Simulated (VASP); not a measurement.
# Si: convergence, nudged elastic band

Si, defect, 15 atoms in the cell. PBE, nudged elastic band; PAW potentials Si (PBE set). VASP 6.6.1.

Wanted: barrier within 0.02 eV.

Path: a Si atom hops into a neighbouring Si vacancy.

The series start from Moving images: 3; Force threshold EDIFFG (eV/Å): -0.05; Optimiser of the band: quasi-Newton, POTIM 0.3; Spring constant SPRING: -5; First guess of the path: IDPP. Each series keeps the choices made before it, and each single choice may use up half of a tolerance. Times cover all steps of a run.

## Moving images

| Moving images | Barrier (eV) |
|---|---|
| 1 | 0.854 |
| 3 | 0.854 |
| 5 (reference) | 0.854 |

Chosen: 1, the loosest value from which every tighter one stays within half of the tolerance.

## Force threshold EDIFFG (eV/Å)

| Force threshold EDIFFG (eV/Å) | Barrier (eV) | Time (s) |
|---|---|---|
| -0.3 | 0.884 | 118 |
| -0.1 | 0.856 | 165 |
| -0.05 | 0.854 | 158 |
| -0.02 (reference) | 0.854 | 181 |

Chosen: -0.1.

## Optimiser of the band

| Optimiser of the band | Barrier (eV) |
|---|---|
| quasi-Newton, POTIM 0.3 | 0.856 |
| quasi-Newton, POTIM 0.5 | 0.854 |
| quasi-Newton, POTIM 0.3, 2 steps kept | 0.854 |
| velocity quench, POTIM 0.1 | 0.856 |
| damped dynamics, POTIM 0.2, SMASS 0.8 | 0.856 |
| damped dynamics, POTIM 0.1, SMASS 2 (steepest descent) | 0.858 |

Chosen: quasi-Newton, POTIM 0.3.

## Spring constant SPRING

| Spring constant SPRING | Barrier (eV) |
|---|---|
| -5 | 0.856 |
| -1 | 0.856 |
| -15 | 0.856 |
| 0 | 0.856 |

Chosen: -5.

## First guess of the path

| First guess of the path | Barrier (eV) | Time (s) |
|---|---|---|
| IDPP | 0.856 | 165 |
| linear | 0.856 | 161 |

Chosen: IDPP.

## All choices together

| Input | Barrier (eV) |
|---|---|
| conjugate gradient (naive) | no result |
| chosen settings | 0.856 |
| reference settings throughout | 0.854 |

The tolerance is met.

## The input

INCAR.step1:
```
PREC     = Normal         # precision mode
ENCUT    = 250            # plane-wave cutoff, eV
EDIFF    = 1E-6           # SCF threshold, eV
ISMEAR   = 0              # smearing method
SIGMA    = 0.05           # smearing width, eV
LREAL    = False          # projectors in reciprocal space
LASPH    = True           # aspherical terms in the spheres
NELM     = 100            # most SCF steps
ALGO     = Normal         # electronic algorithm
LWAVE    = False          # write WAVECAR
LCHARG   = False          # write CHGCAR
ISYM     = 0            
IBRION   = 2              # ionic algorithm
NSW      = 100            # ionic steps
ISIF     = 2              # what is computed and relaxed
EDIFFG   = -0.02          # ionic threshold
POTIM    = 0.5            # step
KPAR     = 3             
```

INCAR.step3, as INCAR.step1 but for:
```
- IBRION = 2
- ISIF = 2
- EDIFFG = -0.02
- POTIM = 0.5
- KPAR = 3
+ IBRION = 1
+ POTIM = 0.3
+ EDIFFG = -0.1
+ SPRING = -5
+ IMAGES = 1
```

KPOINTS:
```
k-points
0
Gamma
  2 2 2
```

00/POSCAR:
```
Si
1.0
    0.0000000000      5.4437023730      5.4437023730
    5.4437023730      0.0000000000      5.4437023730
    5.4437023730      5.4437023730      0.0000000000
Si
15
Direct
    0.2497679844      0.2497679791      0.7502318301
    0.2497680505      0.7502317251      0.2497680420
    0.2497683774      0.7502314935      0.7502315485
    0.7502317492      0.2497681121      0.2497679902
    0.7502315617      0.2497683667      0.7502315886
    0.7502315256      0.7502314446      0.2497684713
    0.7499999990      0.7499999460      0.7500000861
    0.3734341017      0.3734341101      0.3734341158
    0.3734326659      0.3734326875      0.8797012367
    0.3734327814      0.8797008652      0.3734328173
    0.3749538563      0.8750155626      0.8750151478
    0.8797011480      0.3734327173      0.3734327209
    0.8750153839      0.3749538288      0.8750152424
    0.8750153062      0.8750154245      0.3749538894
    0.8750155085      0.8750157368      0.8750152730
```

01/POSCAR:
```
Si
1.0
    0.0000000000      5.4437023730      5.4437023730
    5.4437023730      0.0000000000      5.4437023730
    5.4437023730      5.4437023730      0.0000000000
Si
15
Direct
    0.2548369193      0.2548369289      0.7519240893
    0.2548369489      0.7519240558      0.2548369463
    0.2540738953      0.7542748096      0.7542747691
    0.7519240369      0.2548370331      0.2548369135
    0.7542748074      0.2540738875      0.7542748138
    0.7542747799      0.7542747801      0.2540739196
    0.7541588932      0.7541588969      0.7541589522
    0.3166692522      0.3166692871      0.3166692539
    0.3784984067      0.3784983555      0.8814020151
    0.3784984656      0.8814017656      0.3784984995
    0.3792588250      0.8790592818      0.8790591064
    0.8814019441      0.3784983958      0.3784984405
    0.8790592090      0.3792587869      0.8790591485
    0.8790592138      0.8790592275      0.3792588135
    0.8791744026      0.8791745079      0.8791743188
```

02/POSCAR:
```
Si
1.0
    0.0000000000      5.4437023730      5.4437023730
    5.4437023730      0.0000000000      5.4437023730
    5.4437023730      5.4437023730      0.0000000000
Si
15
Direct
    0.2599058541      0.2599058788      0.7536163485
    0.2599058473      0.7536163864      0.2599058506
    0.2583794132      0.7583181257      0.7583179897
    0.7536163246      0.2599059541      0.2599058369
    0.7583180530      0.2583794082      0.7583180390
    0.7583180343      0.7583181155      0.2583793680
    0.7583177874      0.7583178479      0.7583178183
    0.2599044027      0.2599044641      0.2599043920
    0.3835641475      0.3835640234      0.8831027936
    0.3835641497      0.8831026659      0.3835641816
    0.3835637938      0.8831030011      0.8831030650
    0.8831027402      0.3835640744      0.3835641601
    0.8831030340      0.3835637449      0.8831030546
    0.8831031215      0.8831030306      0.3835637375
    0.8833332966      0.8833332791      0.8833333647
```

POSCAR.step1:
```
Si
1.0
    0.0000000000      5.4437023730      5.4437023730
    5.4437023730      0.0000000000      5.4437023730
    5.4437023730      5.4437023730      0.0000000000
Si
15
Direct
    0.2500000000      0.2500000000      0.7500000000
    0.2500000000      0.7500000000      0.2500000000
    0.2500000000      0.7500000000      0.7500000000
    0.7500000000      0.2500000000      0.2500000000
    0.7500000000      0.2500000000      0.7500000000
    0.7500000000      0.7500000000      0.2500000000
    0.7500000000      0.7500000000      0.7500000000
    0.3750000000      0.3750000000      0.3750000000
    0.3750000000      0.3750000000      0.8750000000
    0.3750000000      0.8750000000      0.3750000000
    0.3750000000      0.8750000000      0.8750000000
    0.8750000000      0.3750000000      0.3750000000
    0.8750000000      0.3750000000      0.8750000000
    0.8750000000      0.8750000000      0.3750000000
    0.8750000000      0.8750000000      0.8750000000
```

POSCAR.step2:
```
Si
1.0
    0.0000000000      5.4437023730      5.4437023730
    5.4437023730      0.0000000000      5.4437023730
    5.4437023730      5.4437023730      0.0000000000
Si
15
Direct
    0.2500000000      0.2500000000      0.7500000000
    0.2500000000      0.7500000000      0.2500000000
    0.2500000000      0.7500000000      0.7500000000
    0.7500000000      0.2500000000      0.2500000000
    0.7500000000      0.2500000000      0.7500000000
    0.7500000000      0.7500000000      0.2500000000
    0.7500000000      0.7500000000      0.7500000000
    0.2500000000      0.2500000000      0.2500000000
    0.3750000000      0.3750000000      0.8750000000
    0.3750000000      0.8750000000      0.3750000000
    0.3750000000      0.8750000000      0.8750000000
    0.8750000000      0.3750000000      0.3750000000
    0.8750000000      0.3750000000      0.8750000000
    0.8750000000      0.8750000000      0.3750000000
    0.8750000000      0.8750000000      0.8750000000
```

Commands (each step's output is kept before the next begins):
```
cat potpaw_PBE.64/Si/POTCAR > POTCAR
cp INCAR.step1 INCAR
cp POSCAR.step1 POSCAR
mpirun -np 3 vasp_std > vasp.out
cp POSCAR.step2 POSCAR
mpirun -np 3 vasp_std > vasp.out
# 00 and 02 hold the relaxed ends, the second shifted as a whole so that the mean position stays; the images between are interpolated (pair-distance (IDPP))
cp INCAR.step3 INCAR
mpirun -np 1 vasp_std > vasp.out
```

Limits: the cell holds 15 atoms, so the vacancy or interstitial meets its own images and the barrier isn't that of a lone defect; the middle image stays on the straight, symmetric line between the sites; a way around it wasn't tried; a single image in the middle can't show two humps with a dip between them, and says nothing of the springs.

The chosen input took VASP 6.6.1 165 s on 3 cores (Intel Xeon Platinum 8259CL @ 2.50GHz (Skylake/Cascade Lake)), a shared host.
